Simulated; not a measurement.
The calculation used DFT PBE, scalar-relativistic, plane waves, PAW. All cells share a 420 eV cutoff and Γ-centred k meshes spaced about 0.3 Å⁻¹ or finer (0.25 for metals, 2π included). No spin polarisation in the final relaxations.

All energies are static (0 K, no zero-point motion). All come from trial cells, and lower structures may exist.

**Question.** Order these relaxed structures of Mg2CdO3 by energy, lowest first, with the energy over the lowest of them.
A.

```
CELL_PARAMETERS angstrom
2.72572 -4.71146 0.00000
2.72572 4.71146 0.00000
-1.82585 0.00000 5.14620
ATOMIC_POSITIONS crystal
Mg 0.00000 0.00000 0.50000
Mg 0.33468 0.66532 0.50000
Mg 0.66532 0.33468 0.50000
Mg 0.50000 0.50000 0.00000
Cd 0.83252 0.16748 0.00000
Cd 0.16748 0.83252 0.00000
O 0.40842 0.09267 0.72508
O 0.90733 0.59158 0.27492
O 0.09267 0.40842 0.72508
O 0.59158 0.90733 0.27492
O 0.72418 0.72418 0.73841
O 0.27582 0.27582 0.26159
```

B.

```
CELL_PARAMETERS angstrom
-1.56011 2.24594 4.74211
1.56011 -2.24594 4.74211
1.56011 2.24594 -4.74211
ATOMIC_POSITIONS crystal
Mg 0.66867 0.66867 0.00000
Mg 0.33133 0.33133 0.00000
Cd 0.00000 0.00000 0.00000
O 0.81447 0.31447 0.50000
O 0.18553 0.68553 0.50000
O 0.50000 0.00000 0.50000
```

C.

```
CELL_PARAMETERS angstrom
-1.58809 1.58809 6.67814
1.58809 -1.58809 6.67814
1.58809 1.58809 -6.67814
ATOMIC_POSITIONS crystal
Mg 0.32977 0.32977 0.00000
Mg 0.67023 0.67023 0.00000
Cd 0.00000 0.00000 0.00000
O 0.82509 0.82509 0.00000
O 0.17491 0.17491 0.00000
O 0.50000 0.50000 0.00000
```

D.

```
CELL_PARAMETERS angstrom
5.13761 -2.95567 0.00000
5.13761 2.95567 0.00000
0.00000 0.00000 5.35012
ATOMIC_POSITIONS crystal
Mg 0.83471 0.50616 0.50244
Mg 0.16529 0.49384 0.00244
Mg 0.50616 0.83471 0.00244
Mg 0.49384 0.16529 0.50244
Cd 0.17559 0.82441 0.49125
Cd 0.82441 0.17559 0.99125
O 0.53096 0.83327 0.37491
O 0.16673 0.46904 0.37491
O 0.19549 0.80451 0.91585
O 0.83327 0.53096 0.87491
O 0.46904 0.16673 0.87491
O 0.80451 0.19549 0.41585
```

**Answer.** D (0 meV/atom), A (22 meV/atom), B (33 meV/atom), C (67 meV/atom). Forms: D Mg and Cd ordered on wurtzite sites, Cmc2_1; A Mg and Cd ordered on rock salt sites, C2/m; B Mg and Cd ordered on rock salt sites, Immm; C Mg and Cd ordered on rock salt sites, I4/mmm. Counting O atoms around Cd and Mg (those within 1.25 times the shortest such distance or 1.15 times the sum of covalent radii, 1.27 where that leaves under three): D has Mg 4, Cd 4; A has Mg 6, Cd 6; B has Mg 6, Cd 6; C has Mg 6, Cd 6.

With atoms moved at random, Cmc2_1 and C2/m came back. Without a clear test, and held by symmetry: Immm and I4/mmm. Some types were kept out of the candidates beforehand, so the set may lack a known form.

Cost: 8 of the runs behind this (PBE cell relaxation; inputs of 6 to 12 atoms) took 12 s to 3.7 min of wall time each (median 59 s), on one thread of Arm Neoverse V2. Launch command: `dft run input.yaml --threads 1 --pin off --max-ram 2560MiB --backend cpu --events-out ev --progress --plain --runs-dir out`. The hosts were shared, and the program was a development build.
